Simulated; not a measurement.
The calculation used DFT PBE, scalar-relativistic, plane waves, PAW, and for the lanthanide a 4f-in-core norm-conserving potential. Cutoff 690 eV, Γ-centred meshes of about 0.25 Å⁻¹ or finer for metals and 0.3 Å⁻¹ for insulators (2π included), Gaussian smearing. No spin polarisation.

Temperature and zero-point effects are left out.

Compare these two cells of Tm₂S₃, each relaxed at this level.

A. Space group P-3m1 (No. 164), trigonal, a = 4.259 Å, c = 7.225 Å. Tm has 3 S at 2.61 Å and 4 S at 2.90–3.01 Å; S on a site of symmetry 3m is surrounded by 3 Tm at 2.61 Å, 1 Tm at 2.90 Å, 3 S at 3.19 Å and 3 S at 3.58 Å; S on a site of symmetry -3m has 6 Tm at 3.01 Å and 6 S at 3.58 Å.

B. Space group P-3m1 (No. 164), trigonal, a = 3.946 Å, c = 9.952 Å. Tm has 3 S at 2.59 Å and 3 S at 2.89 Å; around S on a site of symmetry -3m lie 6 Tm at 2.89 Å; S on a site of symmetry 3m is surrounded by 3 Tm at 2.59 Å.

Task: Which form is favoured at zero pressure, and by what margin per atom?

Result: B is lower, by 69 meV/atom. A has the La2O3 (A sesquioxide) type, space group P-3m1 (No. 164), 22.7 Å³/atom and a gap of 1.58 eV on its mesh; B has space group P-3m1 (No. 164), 26.8 Å³/atom and a gap of 2.43 eV. Counting S atoms around Tm (those within 1.25 times the shortest such distance or 1.15 times the sum of covalent radii, 1.27 where that leaves under three; a plus sign parts nearer from farther groups), A has Tm 3+4 and B has Tm 3+3. Both come from trial cells of a structure search, whose lowest cell (Immm, 25.2 Å³/atom) lies 71 meV/atom below the lower of the two. The part of the Crystallography Open Database at hand lists Tm2S3 in space groups No. 11, 167, 206; no cell shown has one of them.

Weakly bound directions are ill-defined at this level, which has no dispersion term (P-3m1 at 26.8 Å³/atom), and this can change margins and order among such cells. Kohn–Sham gaps at this level usually fall short of measured ones. With atoms moved at random, B came back. A had no clear such test and can be a saddle point. Some candidate types were left out of the draw beforehand, so a known form may be missing.

The lanthanide is trivalent by construction, without f bands, f moments or other valences.

Time and hardware: 3 of the runs behind this (PBE cell relaxation; inputs of 5 atoms) needed 40 s to 5 min of wall time each, on one thread of Arm Neoverse V2. Launch command: `dft run input.yaml --threads 1 --pin off --max-ram 2816MiB --backend cpu --events-out ev --progress --plain --runs-dir out`. The hosts were shared, and the program was a development build.
